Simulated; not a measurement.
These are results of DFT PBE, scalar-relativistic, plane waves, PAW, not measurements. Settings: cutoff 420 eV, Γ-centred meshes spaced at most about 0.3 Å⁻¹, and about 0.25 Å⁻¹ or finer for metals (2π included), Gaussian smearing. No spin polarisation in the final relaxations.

All energies are static (0 K, no zero-point motion). All come from trial cells, and lower structures may exist.

Question: These unrelaxed guesses for GaSeS2 are each relaxed within their symmetry. Order them by the energy at which they end, lowest first.
A.

Space group R-3m:H (No. 166). a = 3.926 Å, b = 3.926 Å, c = 21.105 Å, α = 90.00°, β = 90.00°, γ = 120.00°
```csv
atom,site,symmetry,x,y,z
Ga,3b,-3m,0.6667,0.3333,0.8333
Se,3a,-3m,0.0000,0.0000,0.0000
S,6c,3m,0.3333,0.6667,0.8992
```

B.

Space group P4/mmm (No. 123). a = 4.377 Å, b = 4.377 Å, c = 4.656 Å, α = 90.00°, β = 90.00°, γ = 90.00°
```json
{"atom": "Ga", "site": "1a", "symmetry": "4/mmm", "x": "0.0000", "y": "0.0000", "z": "0.0000"}
{"atom": "Se", "site": "1c", "symmetry": "4/mmm", "x": "0.5000", "y": "0.5000", "z": "0.0000"}
{"atom": "S", "site": "2e", "symmetry": "mmm.", "x": "0.5000", "y": "0.0000", "z": "0.5000"}
```

C.

Space group P-4m2 (No. 115). a = 4.182 Å, b = 4.182 Å, c = 5.903 Å, α = 90.00°, β = 90.00°, γ = 90.00°
```
atom  site  symmetry       x       y       z
  Ga    1a      -4m2  0.0000  0.0000  0.0000
  Se    1c      -4m2  0.5000  0.5000  0.5000
   S    2g      2mm. 0.0000  0.5000  0.2504
```

Answer: C (ends in P-4m2, 0 meV/atom), A (ends in R-3m, 76 meV/atom), B (ends in P4/mmm, 174 meV/atom).

No dispersion correction is applied, so the spacing and binding between layers, chains or molecules are poorly described (P4/mmm), and this can change margins and order among such cells. In P-4m2, R-3m, P4/mmm an odd number of electrons in the primitive cell allows no gap without spin; a larger cell or a magnetic state could open one. A magnetic state wasn't ruled out in cells without spin, among them R-3m. Cells relaxed within their symmetry can be saddle points. Some candidate types were left out of the draw beforehand, so a known form may be missing.

Time and hardware: 3 of the runs behind this (PBE cell relaxation; inputs of 4 atoms) took 36 s to 2.7 min of wall time each, on one thread of Intel Xeon 6975P-C (Granite Rapids). Launch command: `dft run input.yaml --threads 1 --pin off --max-ram 2560MiB --backend cpu --events-out ev --progress --plain --runs-dir out`. The hosts were shared with other jobs. The program was a development build.
